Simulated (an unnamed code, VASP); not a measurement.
## KBr in VASP and in the unnamed code

```
CELL_PARAMETERS angstrom
0.00000 2.96434 2.96434
2.96434 0.00000 2.96434
2.96434 2.96434 0.00000
ATOMIC_POSITIONS crystal
K 0.00000 0.00000 0.00000
Br 0.50000 0.50000 0.50000
```

Alike in both runs: task relaxation of cell and atoms; functional PBE; k mesh 12 × 12 × 12; occupations fermi-dirac, width 0.05 eV; no spin polarisation.

```csv
,VASP,unnamed code
version,VASP 6.6.1,unnamed code
potentials or method,"VASP PAW PBE potentials, release 64 (K_sv, Br)","PAW with the unnamed code's default frozen-core files, scalar-relativistic"
plane-wave cutoff (eV),600,420
valence electrons in the cell,16,16
```

```csv
,VASP,unnamed code,unnamed code less VASP
relaxed volume (Å³/atom),37.81,37.62,-0.189
relaxed cell length with the largest relative difference (Å),4.746,4.739,-0.0079
energy change over the relaxation (meV/atom),-315,-308,+6.5
```

Caveats: the volume moved by over 15 % (VASP). A k mesh can miss the band edges.
